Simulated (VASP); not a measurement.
Here is a VASP 6.6.1 calculation.

The input INCAR:

```
SYSTEM = AlN
  ALGO = Normal
  DIPOL = 0.5 0.5 0.374
  EDIFF = 1E-7
  ENCUT = 520
  GGA = PE
  IDIPOL = 3
  ISIF = 2
  ISMEAR = 0
  IVDW = 12
  LASPH = .True.
  LCHARG = .False.
  LDIPOL = .True.
  LREAL = .False.
  LWAVE = .False.
  NBANDS = 16
  NELM = 60
  PREC = Accurate
  SIGMA = 0.05
```

KPOINTS

```
k-points
0
Gamma
  9 9 1
  0 0 0
```

POSCAR

```
AlN
1.0
    3.1214342214      0.0000000000      0.0000000000
   -1.5607171107      2.7032413320      0.0000000000
    0.0000000000      0.0000000000     17.5000000000
Al N
2 2
Direct
    0.3333333333      0.6666666667      0.2571428571
    0.3333333333      0.8333333333      0.4914285714
    0.6666666667      0.3333333333      0.2571428571
    0.0000000000      1.1666666667      0.4914285714
```

Potentials or basis: VASP PAW PBE potentials, release 64 (Al, N).

Run with:

```console
$ cat potpaw_PBE.64/Al/POTCAR potpaw_PBE.64/N/POTCAR > POTCAR
$ mpirun -np 1 vasp_std > vasp.out
```

Problem. What does it give for the band gap on the k mesh?

Solution. 2.48 eV, indirect (least direct gap 3.23 eV).

Problem. What does it give for the largest force?

Solution. 0.088 eV/Å.

Problem. What does it give for the dispersion energy per atom?

Solution. -0.121 eV.

Forces on the atoms (eV/Å):
```
Al   0.006 -0.014  0.087
Al  -0.006  0.014 -0.087
N   -0.008 -0.002 -0.008
N    0.008  0.002  0.008
```

Timing: the PBE+D3(BJ) single point behind this (4 atoms in its input) took 3.1 min of wall time on one MPI rank of AMD EPYC 7R13 (Zen 3). The host was shared with other jobs, which can slow a run.
